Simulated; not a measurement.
This run works on a generated trial structure, not on a known crystal.

Input and command of a plane-wave DFT calculation:

```yaml
crystal:
  lattice:
    - [3.26739967, 0.0, 0.0]
    - [0.0, 3.53392002, 0.0]
    - [0.0, 0.0, 15.2144573]
  atoms:
    - { symbol: Si, position: [0.5, 0.5, 0.94743333] }
    - { symbol: Si, position: [0.5, 0.5, 0.28076667] }
    - { symbol: Si, position: [0.5, 0.5, 0.6141] }
    - { symbol: Si, position: [0.0, 0.0, 0.71923333] }
    - { symbol: Si, position: [0.0, 0.0, 0.05256667] }
    - { symbol: Si, position: [0.0, 0.0, 0.3859] }
    - { symbol: Ni, position: [0.5, 0.5, 0.11474], spin: 2.0 }
    - { symbol: Ni, position: [0.0, 0.0, 0.88526], spin: 2.0 }
    - { symbol: Pt, position: [0.5, 0.5, 0.78140667] }
    - { symbol: Pt, position: [0.5, 0.5, 0.44807334] }
    - { symbol: Pt, position: [0.0, 0.0, 0.21859333] }
    - { symbol: Pt, position: [0.0, 0.0, 0.55192666] }
basis:
  ecutwfc: 420
kpoints:
  mp_grid: { grid: [6, 6, 1] }
hamiltonian:
  xc: pbe
scf:
  occupations: { method: gaussian, width: 0.1 }
  lower_state_search: "off"
output:
  forces: true
  stress: true
  eigenvalues: true
  populations: true
magnetization:
  spin_polarized: true
relax:
  adjacent_minimum: "off"
  f_tol: 0.04
  max_steps: 70
  cell: { stress_tol: 0.4 }
```

```bash
dft run input.yaml --threads 4 --pin off --max-ram 8192MiB --backend cpu --events-out ev --progress --plain --runs-dir out
```

Processor: Intel(R) Xeon(R) Processor @ 2.70GHz, 4 threads, on a host shared with other jobs.

Q: How long does it run, and how much memory does it take?

A: About 63 s, peak memory 0.94 GiB. It solves 82 bands at 16 k points (after reduction by symmetry) with about 3269 plane waves (on the last cell), in 66 SCF iterations over 6 ionic steps.
